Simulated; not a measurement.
# Two states of FeF3

```xyz
4
Lattice="3.9465 0.0000 0.0000 0.0000 3.9465 0.0000 0.0000 0.0000 3.9465" Properties=species:S:1:pos:R:3 pbc="T T T"
Fe    0.0000    0.0000    0.0000
F     1.9733    0.0000    0.0000
F     0.0000    1.9733    0.0000
F     0.0000    0.0000    1.9733
```

Single point with PBE, with U_eff = 1.66 eV on Fe d (all-electron-ortho-atomic projectors). Cutoff 420 eV, PAW datasets, 6×6×6 Γ-centred k mesh, fermi-dirac filling (width 0.1 eV).

State A: no moments (no spin polarisation). State B: Fe1 up (collinear spin).

Q: Compare the two self-consistent states.

A: State B is lower by 660.1 meV an atom at zero smearing; in free energy at this smearing B lies -637.2 meV an atom from A.

```csv
state,free energy (meV/atom),largest moment in a small sphere (μB),net moment (μB/cell),gap on mesh (eV),pressure (GPa),largest force (eV/Å)
A,637.2,0.00,0.00,metal,-13.2,0.00
B,0.0,4.04,5.00,0.96,-2.0,0.00
```

Origin: a known structure type with other elements, at an estimated volume, so it need not be a known compound. Caveats: gaps of Fe, Co and Ni magnets come out low on these datasets; odd electron count without spin polarisation, so a magnetic state may lie lower.

Run times: of two timed runs behind this (inputs of 4 atoms), the shorter took 29 s of wall time and the longer 41 s, on one thread of Arm Neoverse V1. Launch command: `dft run input.yaml --threads 1 --pin off --max-ram 2560MiB --backend cpu --events-out ev --progress --plain --runs-dir out`. The hosts were shared, so the times are rough. The program was a development build.
